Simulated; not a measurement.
AlGa3O6 on the sites of β-Ga2O3 (relaxed group Cm), relaxed with r2SCAN. Space group Cm (No. 8), monoclinic; conventional cell a = 12.180 Å, b = 3.012 Å, c = 5.757 Å, β = 103.6°, 10.26 Å³ an atom. Ga has 6 O at 1.93–2.05 Å; Ga has 6 O at 1.92–2.09 Å; Ga has 4 O at 1.82–1.86 Å; Al has 4 O at 1.77–1.80 Å; O has 2 Al at 1.78 Å and 1 Ga at 1.98 Å; O has 3 Ga at 1.82–1.92 Å; O has 4 Ga at 1.86–2.05 Å; O has 1 Al at 1.80 Å and 3 Ga at 2.04–2.09 Å (further sites aren't listed).

```
CELL_PARAMETERS angstrom
6.09006 -1.50606 0.00908
6.09006 1.50606 0.00908
-1.36448 0.00000 5.59285
ATOMIC_POSITIONS crystal
Ga 0.65741 0.65741 0.31501
Ga 0.34198 0.34198 0.68649
Ga 0.09030 0.09030 0.79520
Al 0.91034 0.91034 0.20647
O 0.49054 0.49054 0.25230
O 0.50386 0.50386 0.74097
O 0.17392 0.17392 0.56370
O 0.82873 0.82873 0.43036
O 0.83964 0.83964 0.89983
O 0.16330 0.16330 0.10967
```

4 runs of a plane-wave code on this cell differ in the functional (and in the settings that go with it). Levels are in eV from each run's valence top; v1 is the last filled band, c1 the first empty one.

Run A, mean stress 0.0 GPa (compression positive):
```
point     v4     v3     v2     v1    c1    c2
    Γ  -0.51  -0.45  -0.29  -0.11  4.70  8.29
    C  -0.82  -0.76  -0.59  -0.24  7.72  8.83
   Y₂  -0.69  -0.50  -0.36  -0.24  6.47  7.34
   M₂  -0.69  -0.52  -0.50  -0.01  7.34  7.80
    D  -1.16  -0.97  -0.93  -0.70  8.99  9.18
    A  -0.61  -0.59  -0.41  -0.34  6.90  7.44
```

Run B, mean stress -0.1 GPa (compression positive):
```
point     v4     v3     v2     v1    c1    c2
    Γ  -0.50  -0.45  -0.28  -0.10  5.43  9.05
    C  -0.82  -0.76  -0.59  -0.24  8.48  9.60
   Y₂  -0.69  -0.50  -0.36  -0.24  7.23  8.11
   M₂  -0.68  -0.52  -0.49  -0.01  8.10  8.57
    D  -1.16  -0.98  -0.94  -0.71  9.76  9.95
    A  -0.62  -0.59  -0.40  -0.34  7.66  8.20
```

Run C, mean stress +7.9 GPa (compression positive):
```
point     v4     v3     v2     v1    c1    c2
    Γ  -0.59  -0.45  -0.32  -0.10  2.88  6.27
    C  -0.85  -0.79  -0.58  -0.16  5.77  6.80
   Y₂  -0.75  -0.59  -0.37  -0.20  4.60  5.43
   M₂  -0.75  -0.59  -0.56  -0.01  5.38  5.84
    D  -1.15  -0.92  -0.87  -0.66  6.92  7.08
    A  -0.67  -0.59  -0.51  -0.33  4.99  5.52
```

Run D, mean stress 0.0 GPa (compression positive):
```
point     v4     v3     v2     v1    c1    c2
    Γ  -0.58  -0.45  -0.32  -0.11  3.56  7.04
    C  -0.84  -0.79  -0.58  -0.19  6.53  7.60
   Y₂  -0.75  -0.58  -0.37  -0.22  5.26  6.17
   M₂  -0.74  -0.57  -0.55  -0.01  6.08  6.58
    D  -1.17  -0.94  -0.88  -0.67  7.72  7.90
    A  -0.66  -0.60  -0.49  -0.34  5.67  6.24
```

Task: Match the runs to PBE, r2SCAN, HSE06, PBE0.

Result: A is HSE06, B is PBE0, C is PBE, D is r2SCAN. In order of the gap: PBE 2.88, r2SCAN 3.56, HSE06 4.70, PBE0 5.43 eV.

The calculation is spin-unpolarised, and the structure need not be a phase that has been made.

The stress of a hybrid is loosely converged in these runs.

The meshes of the hybrids are coarse, so their gaps aren't converged to the digits shown.

Wall-clock times with 10 atoms in the input: PBE band structure, 28 s on 2 threads; r2SCAN single point, 51 s on 2 threads; PBE relaxation, 2 min on 2 threads; r2SCAN relaxation, 3.2 min on 2 threads; HSE06 single point, 3.8 min on one NVIDIA H100 GPU, with 2 threads; PBE0 single point, 5.9 min on one NVIDIA H100 GPU, with 2 threads. They ran on 2 threads of AMD EPYC 7R13 (Zen 3), plus one NVIDIA H100 GPU for 2 of the runs. This isn't a like-for-like benchmark. The hosts were shared, so the times are rough. The program was a development build.
